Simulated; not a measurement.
Method: DFT PBE, scalar-relativistic, plane waves, PAW, and for the lanthanide a 4f-in-core norm-conserving potential. All cells share a 630 eV cutoff and Γ-centred k meshes spaced about 0.3 Å⁻¹ or finer (0.25 for metals, 2π included). No spin polarisation.

A search over trial structures of Dy3GaS2 gave this relaxed cell.

```cif
data_structure
_symmetry_space_group_name_H-M 'P-3m1'
_symmetry_Int_Tables_number 164
_cell_length_a 3.8649
_cell_length_b 3.8649
_cell_length_c 10.3965
_cell_angle_alpha 90.000
_cell_angle_beta 90.000
_cell_angle_gamma 120.000
_cell_volume 134.49
loop_
_atom_site_label
_atom_site_type_symbol
_atom_site_symmetry_multiplicity
_atom_site_Wyckoff_symbol
_atom_site_fract_x
_atom_site_fract_y
_atom_site_fract_z
_atom_site_occupancy
Dy1 Dy 2 d 0.66667 0.33333 0.81437 1
Dy2 Dy 1 b 0.00000 0.00000 0.50000 1
Ga1 Ga 1 a 0.00000 0.00000 0.00000 1
S1 S 2 d 0.66667 0.33333 0.34430 1
```

Problem. Does it survive phonon and random-displacement tests?

Solution. As far as tested, yes. The phonons on a 2×2×1 q mesh of the computed 6-atom cell show no imaginary mode. (Phonon run: 12×12×4 k mesh, Gaussian smearing of 0.10 eV.) After random moves of the atoms it relaxes back. The optical modes at Γ run from 79 to 281 cm⁻¹, and the highest mode on the mesh lies at 283 cm⁻¹. Dy on a site of symmetry 3m is surrounded by 3 S at 2.77 Å, 3 Ga at 2.95 Å and 9 Dy at 3.86–3.96 Å; Dy on a site of symmetry -3m has 6 S at 2.76 Å and 12 Dy at 3.86–3.96 Å; around Ga lie 6 Dy at 2.95 Å; around S lie 6 Dy at 2.76–2.77 Å.

Phonons of metals hang on the k mesh and the smearing.

The lanthanide is trivalent by construction, without f bands, f moments or other valences.

Wall-clock times, where recorded: PBE cell relaxation (6 atoms), 2.9 min on one thread; PBE phonon run, 13 min on 3 threads. They ran on Arm Neoverse V2. Launch command of the longer: `dft run input.yaml --threads 3 --pin off --max-ram 8448MiB --backend cpu --events-out ev --progress --plain --runs-dir out`. This isn't a like-for-like benchmark. The hosts were shared with other jobs. The program was a development build.
